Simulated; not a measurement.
**Calculated quadrupolar parameters for VO₂ at a changed volume**

The cell is a structure deposited in the COD, relaxed with PBE at fixed cell and then changed (volume scaled by 1.02, ions relaxed).

```yaml
crystal:
  lattice:
    - [9.45219, 0.00000, 0.00000]
    - [0.00000, 2.94940, 0.00000]
    - [0.00000, 0.00000, 4.92239]
  atoms:
    - { symbol: V, position: [0.14005, 0.25000, 0.07147] }
    - { symbol: V, position: [0.85995, 0.75000, 0.92853] }
    - { symbol: V, position: [0.35995, 0.75000, 0.57147] }
    - { symbol: V, position: [0.64005, 0.25000, 0.42853] }
    - { symbol: O, position: [0.77089, 0.25000, 0.15148] }
    - { symbol: O, position: [0.22911, 0.75000, 0.84852] }
    - { symbol: O, position: [0.72911, 0.75000, 0.65148] }
    - { symbol: O, position: [0.27089, 0.25000, 0.34852] }
    - { symbol: O, position: [0.96572, 0.25000, 0.80442] }
    - { symbol: O, position: [0.03428, 0.75000, 0.19558] }
    - { symbol: O, position: [0.53428, 0.75000, 0.30442] }
    - { symbol: O, position: [0.46572, 0.25000, 0.69558] }
```

Atom numbers follow the list; atoms alike are taken as one site, whose name carries the number of the first.

The numbers come from a DFT calculation (PBE, plane waves and PAW, scalar-relativistic, collinear spin, 420 eV cutoff, Γ-centred 4×12×8 k-points, Fermi–Dirac smearing 0.05 eV). Start moments as typed (μB): 1 on each V, none on the rest.

V_zz is the principal component of the electric field gradient with the largest magnitude, η = (V_xx − V_yy)/V_zz and C_Q = eQV_zz/h. Directions are in the Cartesian axes of the cell vectors above, for the atom listed; none is given where the gradient is under 0.02 or η is above 0.95.

```tsv
site	first atom	first shell	V_zz (10²¹ V/m²)	η	direction of V_zz (x, y, z)
V	1	6 O at 1.84–2.11 Å	2.99	0.16	-0.42 0.00 0.91
O5	5	3 V at 1.84–2.02 Å	-2.26	0.13	0.69 0.00 0.73
O9	9	3 V at 1.88–2.11 Å	-1.44	0.68	0.57 0.00 0.82
```

At O5 V_zz stands upright on the plane through its three neighbours (within 7°).

The run finds no gap above 0.1 eV (a metal, or nearly one), so the gradients can move by 10 % or more with the k-mesh. Semilocal functionals can leave a metal where correlation in the d or f shell opens a gap in the real compound, and that would change the values at and beside V. All moments are parallel here, as the start or the cell imposes; many such compounds order antiparallel, where fields and spin densities carried over to other atoms largely cancel. The magnetic order is the one that the run reached from its start moments, not necessarily the measured one.

The relaxation (4 steps) took 2.5 min of wall time (9.6 min of CPU time) and 1.8 GiB at its peak, on 4 threads of Arm Neoverse V1 (aarch64; 8 cores open to the job, memory cap 8.0 GiB, no GPU), a shared host with a load of 0.3 a core.
